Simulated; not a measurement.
# HoSe in the zincblende structure

Method: PBE, scalar-relativistic; collinear spin; PAW, 420 eV, Γ-centred 10×10×10 mesh, 0.05 eV Gaussian smearing. The datasets are the program's generated set soft_2.

```
Ho Se
1.0
     0.00000    3.29123    3.29123
     3.29123    0.00000    3.29123
     3.29123    3.29123    0.00000
Ho Se
1 1
Direct
  0.00000 0.00000 0.00000
  0.25000 0.25000 0.25000
```

The start was a prototype's sites filled with these elements. The Crystallography Open Database lists the compound in space group Fm-3m (rock salt), so this is a trial structure.

Magnetic state: ferromagnetic, site spin moments Ho 3.22 μB.

Question: Which orbitals carry the states at the Fermi level, and how many states are there?

Answer: Within 0.1 eV of it: Ho 4f 82 %, Ho 5d 15 % (shares among the projected shells; no valence p shell of Ho is among them). The Fermi level sits on a steep edge: the density of states is 7.5, 2.2 and 0.9 states/eV per cell at −0.1, 0 and +0.1 eV.

Density of states (tetrahedra, averaged over 0.5 eV; states/eV per cell of 2 atoms; energy in eV from the Fermi level):

```json
{"E (eV)": "-4.60", "DOS": "3.7"}
{"E (eV)": "-4.10", "DOS": "1.4"}
{"E (eV)": "-3.60", "DOS": "6.9"}
{"E (eV)": "-3.10", "DOS": "0.0"}
{"E (eV)": "-2.60", "DOS": "6.0"}
{"E (eV)": "-2.10", "DOS": "2.0"}
{"E (eV)": "-1.60", "DOS": "6.0"}
{"E (eV)": "-1.10", "DOS": "0.0"}
{"E (eV)": "-0.60", "DOS": "0.1"}
{"E (eV)": "-0.10", "DOS": "8.2"}
{"E (eV)": "0.40", "DOS": "1.4"}
{"E (eV)": "0.90", "DOS": "5.5"}
{"E (eV)": "1.40", "DOS": "3.2"}
{"E (eV)": "1.90", "DOS": "3.7"}
{"E (eV)": "2.40", "DOS": "2.6"}
{"E (eV)": "2.90", "DOS": "1.9"}
{"E (eV)": "3.40", "DOS": "2.0"}
{"E (eV)": "3.90", "DOS": "4.0"}
{"E (eV)": "4.40", "DOS": "3.3"}
{"E (eV)": "4.90", "DOS": "1.8"}
{"E (eV)": "5.40", "DOS": "1.3"}
{"E (eV)": "5.90", "DOS": "1.7"}
```

Without a U the open 4f shell is pinned at the Fermi level, an artefact: in the real crystal it splits into occupied and empty levels away from it, and its large orbital moment is missing here. Scalar-relativistic only: spin–orbit splittings of the heavy atoms' levels are missing. The run wasn't fully tested for a lower electronic state. Site moments are of spin, integrated over atomic spheres. The run holds 0.7 f electrons more on Ho than the trivalent ion has, so it is between trivalent and divalent here. In such compounds it is trivalent as a rule, so this state is likely an artefact, and the extra f charge swells the ion. No antiparallel order was tried.

A lower state of the open shells can't be excluded, and forces and pressures are less sure for it.

Run time: the run behind this (2 atoms in its input, 2 SCF iterations) took 29 s of wall time on 2 threads of Arm Neoverse V2, with a peak memory of 0.54 GiB. The command was `dft run input.yaml --threads 2 --pin off --max-ram 2662MiB --backend cpu --events-out ev --progress --plain --runs-dir out`. The host was shared with other jobs. The program was a development build.
